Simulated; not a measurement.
# ZrSi: the cost of one run

Program: an electronic-structure code. Level of theory: DFT PBE, scalar-relativistic, plane waves, PAW. These are calculated values, not measurements.

1 further run of the same task is left out (set aside as unsound or not needed).

## Step 1: The structure to begin with

It takes space group Cmcm (No. 63, orthorhombic). The conventional cell has a = 3.777 Å, b = 9.961 Å, c = 3.766 Å, α = 90.00°, β = 90.00°, γ = 90.00°. Zr (site symmetry m2m) has 7 Si at 2.75 to 2.92 Å as nearest neighbours. Si (site symmetry m2m) has 2 Si at 2.45 Å and 7 Zr at 2.75 to 2.92 Å as nearest neighbours.

Structure file:

```cif
data_structure
_symmetry_space_group_name_H-M 'Cmcm'
_symmetry_Int_Tables_number 63
_cell_length_a 3.7768
_cell_length_b 9.9611
_cell_length_c 3.7660
_cell_angle_alpha 90.000
_cell_angle_beta 90.000
_cell_angle_gamma 90.000
_cell_volume 141.68
loop_
_atom_site_label
_atom_site_type_symbol
_atom_site_symmetry_multiplicity
_atom_site_Wyckoff_symbol
_atom_site_fract_x
_atom_site_fract_y
_atom_site_fract_z
_atom_site_occupancy
Zr1 Zr 4 c 0.00000 0.14515 0.25000 1
Si1 Si 4 c 0.00000 0.42108 0.25000 1
```

An earlier run at PBE left this cell at 17.710 Å³/atom and 0.00 GPa (10×10×10 mesh).

The test uses a supercell of 16 atoms, 4 times the cell that was relaxed. First comes a reference run, then each atom is moved at random (σ = 0.10 Å along each axis) and everything is relaxed.

## Step 2: The reference on the mesh of the test

input.yaml reads:

```yaml
crystal:
  lattice:
    - [3.7768476413, -9.9610774189, 0.0]
    - [3.7768476413, 9.9610774189, 0.0]
    - [0.0, 0.0, 3.7659891761]
  atoms:
    - { symbol: Zr, position: [0.4274273545, 0.0725726455, 0.25] }
    - { symbol: Zr, position: [0.0725726455, 0.4274273545, 0.75] }
    - { symbol: Si, position: [0.2894581818, 0.2105418182, 0.25] }
    - { symbol: Si, position: [0.2105418182, 0.2894581818, 0.75] }
    - { symbol: Zr, position: [0.4274273545, 0.5725726455, 0.25] }
    - { symbol: Zr, position: [0.0725726455, 0.9274273545, 0.75] }
    - { symbol: Si, position: [0.2894581818, 0.7105418182, 0.25] }
    - { symbol: Si, position: [0.2105418182, 0.7894581818, 0.75] }
    - { symbol: Zr, position: [0.9274273545, 0.0725726455, 0.25] }
    - { symbol: Zr, position: [0.5725726455, 0.4274273545, 0.75] }
    - { symbol: Si, position: [0.7894581818, 0.2105418182, 0.25] }
    - { symbol: Si, position: [0.7105418182, 0.2894581818, 0.75] }
    - { symbol: Zr, position: [0.9274273545, 0.5725726455, 0.25] }
    - { symbol: Zr, position: [0.5725726455, 0.9274273545, 0.75] }
    - { symbol: Si, position: [0.7894581818, 0.7105418182, 0.25] }
    - { symbol: Si, position: [0.7105418182, 0.7894581818, 0.75] }
basis:
  ecutwfc: 420
  ecutrho_ratio: 4
kpoints:
  mp_grid: { grid: [3, 3, 6] }
hamiltonian:
  xc: pbe
scf:
  occupations: { method: gaussian, width: 0.05 }
output:
  forces: true
  stress: true
  eigenvalues: true
```

Run with:

```sh
> dft run input.yaml --threads 2 --pin off --max-ram 2662MiB --backend cpu --events-out ev --progress --plain --runs-dir out
```

What time and memory should one allow on 2 threads of Arm Neoverse N1, shared host?

About 25 s, with a peak of 0.84 GiB.
